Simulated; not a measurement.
**Trial structures of Sc3AlN4: starts and ends**

Level of theory: DFT PBE, scalar-relativistic, plane waves, PAW. Settings: cutoff 420 eV, Γ-centred meshes spaced at most about 0.3 Å⁻¹ (2π included), Gaussian smearing. No spin polarisation in the final relaxations.

Each guess was relaxed in cell and atoms at zero pressure, within the symmetry of its start. Temperature and zero-point effects are left out. Coordination counts N atoms around Al and Sc (those within 1.25 times the shortest such distance or 1.15 times the sum of covalent radii). For orderings, «n of Z unlike» gives the unlike atoms among the Z nearest shared sites at the start, averaged over those sites.

```tsv
guess	made from	start group	V start (Å³/atom)	end group	V end (Å³/atom)	coordination at the end	gap on mesh (eV)	E over the lowest end (meV/atom)
1	Sc/Al on rock salt sites, 5.0 of 12 unlike	Cmmm	14.0	Cmmm	10.8	Sc 6, Al 6	0.31	0
2	Sc/Al on rock salt sites, 6.0 of 12 unlike	Pm-3m	14.0	?	?	?	?	?
3	Sc/Al on zinc blende sites, 4.0 of 12 unlike	P-4m2	14.0	P-4m2	13.6	Sc 4, Al 4	2.01	160
4	Sc/Al on rock salt sites, 6.0 of 12 unlike	I4/mmm	14.0	I4/mmm	10.8	Sc 6, Al 6	0.40	18
```

Guess 2 as it starts:

```cif
data_structure
_symmetry_space_group_name_H-M 'Pm-3m'
_symmetry_Int_Tables_number 221
_cell_length_a 4.8220
_cell_length_b 4.8220
_cell_length_c 4.8220
_cell_angle_alpha 90.000
_cell_angle_beta 90.000
_cell_angle_gamma 90.000
_cell_volume 112.12
loop_
_atom_site_label
_atom_site_type_symbol
_atom_site_symmetry_multiplicity
_atom_site_Wyckoff_symbol
_atom_site_fract_x
_atom_site_fract_y
_atom_site_fract_z
_atom_site_occupancy
Sc1 Sc 3 d 0.00000 0.00000 0.50000 1
Al1 Al 1 b 0.50000 0.50000 0.50000 1
N1 N 3 c 0.50000 0.50000 0.00000 1
N2 N 1 a 0.00000 0.00000 0.00000 1
```

**Question.** Fill in the missing row: what does this guess relax into, and where does it rank?

**Answer.** It ends in Sc and Al ordered on rock salt sites, space group Pm-3m (No. 221), with a = 4.430 Å, 10.9 Å³/atom and a gap of 0.44 eV; its coordination is Sc 6, Al 6. It lies 33 meV/atom over the lowest end, above guess 4 and below guess 3. Counting N atoms around Al and Sc, this end and the lowest (guess 1) both have Sc 6, Al 6.

```yaml
crystal:
  lattice:
    - [4.43042, 0.00000, 0.00000]
    - [0.00000, 4.43042, 0.00000]
    - [0.00000, 0.00000, 4.43042]
  atoms:
    - { symbol: Sc, position: [0.00000, 0.00000, 0.50000] }
    - { symbol: Sc, position: [0.50000, 0.00000, 0.00000] }
    - { symbol: Sc, position: [0.00000, 0.50000, 0.00000] }
    - { symbol: Al, position: [0.50000, 0.50000, 0.50000] }
    - { symbol: N, position: [0.50000, 0.50000, 0.00000] }
    - { symbol: N, position: [0.00000, 0.50000, 0.50000] }
    - { symbol: N, position: [0.50000, 0.00000, 0.50000] }
    - { symbol: N, position: [0.00000, 0.00000, 0.00000] }
```

The zero of energy is the elements' standard structures at the same level (N₂ as a molecule); no fitted shifts are applied.

**Question.** Is the lowest end bound against the elements?

**Answer.** Yes: its formation energy is −1.636 eV/atom. Whether it is stable depends on the other phases of the system, which aren't compared here.

Kohn–Sham gaps at this level usually fall short of measured ones. Cells relaxed within their symmetry can be saddle points. A lower structure may well exist outside this small set. Some candidate types were left out of the draw beforehand, so a known form may be missing.

Run times: 4 of the runs behind this (PBE cell relaxation; inputs of 8 atoms) took 31 s to 1.8 min of wall time each, on one thread of Intel Xeon at 2.7 GHz. Launch command: `dft run input.yaml --threads 1 --pin off --max-ram 2560MiB --backend cpu --events-out ev --progress --plain --runs-dir out`. The hosts were shared, and the program was a development build.
